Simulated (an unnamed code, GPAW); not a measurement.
# ZnIBr with GLLB-SC from a Python script

These are simulated results from GPAW 26.7.0, not measurements. The cell was built from a prototype and was relaxed with r2SCAN in plane waves (unnamed code). It may be hypothetical. It is a single sheet, repeated along a and b, with vacuum along c. All runs are without spin polarisation.

In-plane lattice: a = 3.930 Å, b = 3.930 Å, γ = 120.0°; thickness between the outer nuclei 3.07 Å. Around Zn lie 3 Br at 2.68 Å and 3 I at 2.81 Å; around Br lie 3 Zn at 2.68 Å; around I lie 3 Zn at 2.81 Å.

GLLB-SC is a model potential. Its fundamental gap is the Kohn-Sham gap plus a derivative discontinuity, which the script evaluates at the band edges among the listed k points. Its total energy isn't variational and serves nothing here.

The script, run.py:

```python
import json
from ase import Atoms
from gpaw import GPAW, PW, FermiDirac

atoms = Atoms(['Zn', 'Br', 'I'],
              cell=[[3.930431, 0.0, 0.0], [-1.965215, 3.403853, -0.0], [0.0, -0.0, 29.753121]],
              scaled_positions=[[-0.0, 0.0, 0.305007], [0.333333, 0.666667, 0.352898], [0.666667, 0.333333, 0.249562]],
              pbc=True)
calc = GPAW(mode=PW(400), xc='GLLBSC', kpts={'size': (6, 6, 1), 'gamma': True},
            occupations=FermiDirac(0.02), maxiter=100, legacy_gpaw=True, txt='gpaw.txt')
atoms.calc = calc
res = {'energy': atoms.get_potential_energy(force_consistent=True)}
res['electrons'] = calc.get_number_of_electrons()
res['k'] = calc.get_ibz_k_points().tolist()
res['levels'] = [calc.get_eigenvalues(kpt=i).tolist() for i in range(len(res['k']))]
points = [[0.0, 0.0, 0.0], [0.5, 0.0, 0.0], [0.333333, 0.333333, 0.0], [0.0, 0.5, 0.0]]
bands = calc.fixed_density(kpts=points, symmetry='off', nbands=round(res['electrons']) // 2 + 6, convergence={'bands': -2}, txt='bands.txt')
res['points'] = [bands.get_eigenvalues(kpt=i).tolist() for i in range(len(points))]
homo, lumo = bands.get_homo_lumo()
potential = calc.hamiltonian.xc.response.calculate_discontinuity_potential(homo, lumo)
res['discontinuity'] = bands.hamiltonian.xc.response.calculate_discontinuity(potential)
json.dump(res, open('results.json', 'w'))
print('free energy (eV):', round(res['energy'], 5))
```

Command: `python run.py`.

The log gpaw.txt, trimmed of paths, versions and times, then the last line on the terminal. An iter line gives the energy in eV and the logarithms of the changes of orbitals (plane waves alone) and density (c: converged):

```
___ ___ ___ _ _ _
 |   |   |_  | | | |

 | | | | | . | | | |

 |__ |  _|___|_____|  26.7.0
 |___|_|

Input parameters:
  kpts: {gamma: True,
         size: (6, 6, 1)}
  maxiter: 100
  mode: {ecut: 400.0,
         name: pw}
  occupations: {fixmagmom: False,
                name: fermi-dirac,
                width: 0.02}
  xc: GLLBSC

System changes: positions, numbers, cell, pbc, initial_charges, initial_magmoms

Initialize ...

species:
  Zn:
    name:    Zinc
    Z:       30.0
    valence: 12
    core:    18
    charge:  0.0  # [|e|]
    compensation charges:
      type: gauss
      rc: 0.37  # [Å]
      lmax: 2
    cutoffs:
      filter: 2.14  # [Å]
      core: 2.23  # [Å]
    projectors
    | kind |    occ | energy [eV] | rcut [Å] |

    |------|--------|-------------|----------|

    |   4s |  2.000 |      -8.797 |    1.286 |

    |   4p |  0.000 |      -3.452 |    1.270 |

    |   3d | 10.000 |     -13.837 |    1.180 |

    |    s |        |      18.415 |    1.286 |

    |    p |        |      23.759 |    1.270 |

    |    d |        |      13.374 |    1.180 |

    Using partial waves for Zn as LCAO basis

  Br:
    name:    Bromine
    Z:       35.0
    valence: 7
    core:    28
    charge:  0.0  # [|e|]
    compensation charges:
      type: gauss
      rc: 0.35  # [Å]
      lmax: 2
    cutoffs:
      filter: 1.98  # [Å]
      core: 2.38  # [Å]
    projectors
    | kind |    occ | energy [eV] | rcut [Å] |

    |------|--------|-------------|----------|

    |   4s |  2.000 |     -23.401 |    1.111 |

    |   4p |  5.000 |     -11.410 |    1.111 |

    |    s |        |       3.810 |    1.111 |

    |    p |        |      15.801 |    1.111 |

    |    d |        |       0.000 |    1.111 |

    Using partial waves for Br as LCAO basis

  I:
    name:    Iodine
    Z:       53.0
    valence: 7
    core:    46
    charge:  0.0  # [|e|]
    compensation charges:
      type: gauss
      rc: 0.37  # [Å]
      lmax: 2
    cutoffs:
      filter: 2.06  # [Å]
      core: 2.96  # [Å]
    projectors
    | kind |    occ | energy [eV] | rcut [Å] |

    |------|--------|-------------|----------|

    |   5s |  2.000 |     -20.049 |    1.164 |

    |   5p |  5.000 |     -10.166 |    1.164 |

    |    s |        |       7.162 |    1.164 |

    |    p |        |      17.045 |    1.164 |

    |    d |        |       0.000 |    1.164 |

    Using partial waves for I as LCAO basis

Reference energy: -313136.797791  # eV

Spin-paired calculation

Convergence criteria:
 Maximum [total energy] change in last 3 cyles: 0.0005 eV / valence electron
 Maximum integral of absolute [dens]ity change: 0.0001 electrons / valence electron
 Maximum integral of absolute [eigenst]ate change: 4e-08 eV^2 / valence electron
 Maximum number of scf [iter]ations: 100
 (Square brackets indicate name in SCF output, whereas a 'c' in
 the SCF output indicates the quantity has converged.)

Symmetries present (total): 1

  ( 1  0  0)
  ( 0  1  0)
  ( 0  0  1)

36 k-points: 6 x 6 x 1 Monkhorst-Pack grid + [1/12,1/12,0.000000]
20 k-points in the irreducible part of the Brillouin zone
       k-points in crystal coordinates                weights
   0:     0.00000000    0.00000000    0.00000000          1/36
   1:     0.00000000    0.16666667    0.00000000          2/36
   2:     0.00000000    0.33333333    0.00000000          2/36
   3:     0.00000000    0.50000000    0.00000000          1/36
   4:     0.16666667   -0.33333333    0.00000000          2/36
   5:     0.16666667   -0.16666667    0.00000000          2/36
   6:     0.16666667    0.00000000    0.00000000          2/36
   7:     0.16666667    0.16666667    0.00000000          2/36
   8:     0.16666667    0.33333333    0.00000000          2/36
   9:     0.16666667    0.50000000    0.00000000          2/36
          ...
  19:     0.50000000    0.50000000    0.00000000          1/36

Wave functions: Plane wave expansion
  Cutoff energy: 400.000 eV
  Number of coefficients (min, max): 7206, 7287
  Pulay-stress correction: 0.000000 eV/Ang^3 (de/decut=0.000000)
  Using FFTW library
  ScaLapack parameters: grid=1x1, blocksize=None
  Wavefunction extrapolation:
    Improved wavefunction reuse through dual PAW basis

Occupation numbers: Fermi-Dirac:
  width: 0.0200  # eV

Eigensolver
   Davidson(niter=2)

Densities:
  Coarse grid: 20*20*140 grid
  Fine grid: 40*40*280 grid
  Total Charge: 0.000000

Density mixing:
  Method: separate
  Backend: msr1
  Linear mixing parameter: 0.05
  old densities: 10
  Width of damping distribution: 1.1
  Damping of long wavelength oscillations: 20

Hamiltonian:
  XC and Coulomb potentials evaluated on a 40*40*280 grid
  Using the GLLBSC Exchange-Correlation functional
  External potential:
    NoExternalPotential

XC parameters: GLLBSC functional being used consists of
  -----------------------------------------------------------------------
  | Weight | Module     | Description                                   |

  -----------------------------------------------------------------------
  |  1.000 | SCREENING  | GGA_X_PBE_SOL with 2 nearest neighbor stencil |

  |  1.000 | RESPONSE   | eps=0.0500 eV                                 |

  |  1.000 | XC         | GGA_C_PBE_SOL with 2 nearest neighbor stencil |

  -----------------------------------------------------------------------

Total number of cores used: 1

Number of atoms: 3
Number of atomic orbitals: 17
Number of bands in calculation: 17
Number of valence electrons: 26
Bands to converge: occupied

... initialized

Initializing position-dependent things.

Density initialized from atomic densities
Creating initial wave functions:
  17 bands from LCAO basis set
Positions:
   0 Zn     0.000000    0.000000    9.074910    ( 0.0000,  0.0000,  0.0000)
   1 Br    -0.000002    2.269236   10.499817    ( 0.0000,  0.0000,  0.0000)
   2 I      1.965218    1.134617    7.425248    ( 0.0000,  0.0000,  0.0000)

Unit cell:
           periodic     x           y           z      points  spacing
  1. axis:    yes    3.930431    0.000000    0.000000    20     0.1702
  2. axis:    yes   -1.965215    3.403853   -0.000000    20     0.1702
  3. axis:    yes    0.000000   -0.000000   29.753121   140     0.2125

  Lengths:   3.930431   3.930431  29.753121
  Angles:   90.000000  90.000000 119.999994

Effective grid spacing dv^(1/3) = 0.1923

iter:   1    -7.449941
iter:   2    -7.815453   -1.00  -1.31
iter:   3    -7.185010   -2.12  -1.14
iter:   4    -6.645113   -1.94  -1.42
iter:   5    -6.673329   -2.16  -1.41
iter:   6    -6.588281   -3.34  -1.53
iter:   7    -6.621074   -3.72  -1.50
iter:   8    -6.621071   -3.62  -1.59
iter:   9    -6.661921   -3.57  -1.68
iter:  10    -6.779908   -2.93  -1.82
iter:  11    -6.762837   -4.02  -2.91
iter:  12    -6.785587   -3.51  -2.83
iter:  13    -6.787070   -3.59  -2.75
iter:  14    -6.787537c  -4.20  -3.48
iter:  15    -6.785684c  -4.43  -3.40
iter:  16    -6.785520c  -5.34  -3.79
iter:  17    -6.785200c  -5.85  -3.82
iter:  18    -6.784366c  -6.60  -4.05c
iter:  19    -6.784511c  -7.25  -4.03c
iter:  20    -6.784768c  -7.30  -4.29c
iter:  21    -6.784748c  -8.04c -4.96c

Converged after 21 iterations.

Energy contributions relative to reference atoms: (reference = -313136.797791)

Kinetic:        +94.688464
Potential:      -87.689337
External:        +0.000000
XC:             -14.690931
Entropy (-ST):   -0.000000
Local:           +0.907056
SIC:             +0.000000
--------------------------
Free energy:     -6.784748
Extrapolated:    -6.784748

GLLBSC response reference energy: -5.40218 eV (from HOMO)

Showing only first 2 kpts
 Kpt  Band  Eigenvalues  Occupancy
  0    11     -5.40219    2.00000
  0    12     -5.40219    2.00000
  0    13     -2.44501    0.00000
  0    14     -0.40483    0.00000

  1    11     -6.48681    2.00000
  1    12     -5.58967    2.00000
  1    13     -2.00277    0.00000
  1    14      0.12239    0.00000

Fermi level: -4.50180

Gap: 2.313 eV
Transition (v -> c):
  (s=0, k=0, n=12, [0.00, 0.00, 0.00]) -> (s=0, k=3, n=13, [0.00, 0.50, 0.00])
Direct/indirect transitions are different
Direct gap: 2.939 eV
Transition at: (s=0, k=16, n=12, [0.50, 0.00, 0.00])

free energy (eV): -6.78475
```

The gap in the log is over the mesh alone; results.json adds the listed points. GLLB-SC gives a gap of 3.30 eV (2.313 eV Kohn-Sham over the listed points plus 0.983 eV discontinuity). On the same cell, plane-wave PBE (unnamed code, 12×12×1 k points and the special points) gives a gap of 2.19 eV and r2SCAN a gap of 2.64 eV; on shared hosts these took about 24 and 62 core-seconds on the 3-atom cell. Spin-orbit coupling, left out in all these runs, can cut or reorder the gap by tenths of an eV, up to about 1 eV with Pb or Bi.

Spin-orbit coupling is left out, which matters wherever the heavy atoms make up the band edges.
